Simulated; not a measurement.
# MgPd3: the cost of one run

Program: an electronic-structure code. Level of theory: DFT PBE, scalar-relativistic, plane waves, PAW. These are calculated values, not measurements.

### Step 1. Starting point

It takes space group I4/mmm (No. 139, tetragonal). Conventional cell: a = 3.976 Å, b = 3.976 Å, c = 7.736 Å, α = 90.00°, β = 90.00°, γ = 90.00°. Mg (site symmetry 4/mmm) has 12 Pd at 2.77 to 2.81 Å as nearest neighbours. Pd (site symmetry 4/mmm) is surrounded by 8 Pd at 2.77 Å and 4 Mg at 2.81 Å. Around Pd (site symmetry -4m2) lie 4 Mg at 2.77 Å and 8 Pd at 2.77 to 2.81 Å.

Structure file:

```
Mg Pd
1.0
    -1.98812    1.98812    3.86814
     1.98812   -1.98812    3.86814
     1.98812    1.98812   -3.86814
Mg Pd
1 3
Direct
  0.00000 0.00000 0.00000
  0.50000 0.50000 0.00000
  0.75000 0.25000 0.50000
  0.25000 0.75000 0.50000
```

The structure comes from the Materials Project (structure only).

(A quick probe on a coarse mesh, which set the mesh and smearing, is not shown.)

### Step 3. Full relaxation

The input, input.yaml:

```yaml
crystal:
  lattice:
    - [-1.98811675, 1.98811675, 3.8681356]
    - [1.98811675, -1.98811675, 3.8681356]
    - [1.98811675, 1.98811675, -3.8681356]
  atoms:
    - { symbol: Mg, position: [0.0, 0.0, 0.0] }
    - { symbol: Pd, position: [0.5, 0.5, 0.0] }
    - { symbol: Pd, position: [0.75, 0.25, 0.5] }
    - { symbol: Pd, position: [0.25, 0.75, 0.5] }
basis:
  ecutwfc: 420
kpoints:
  mp_grid: { grid: [14, 14, 14] }
hamiltonian:
  xc: pbe
scf:
  occupations: { method: gaussian, width: 0.1 }
output:
  forces: true
  stress: true
  eigenvalues: true
relax:
  adjacent_minimum: "off"
  f_tol: 0.005
  max_steps: 80
  cell: { stress_tol: 0.05 }
```

Launch:

```sh
$ dft run input.yaml --threads 1 --pin off --max-ram 3072MiB --backend cpu --events-out ev --progress --plain --runs-dir out
```

What time and memory should one allow on 1 thread of an x86-64 CPU, shared host?

About 2.6 min, with a peak of 0.8 GiB.
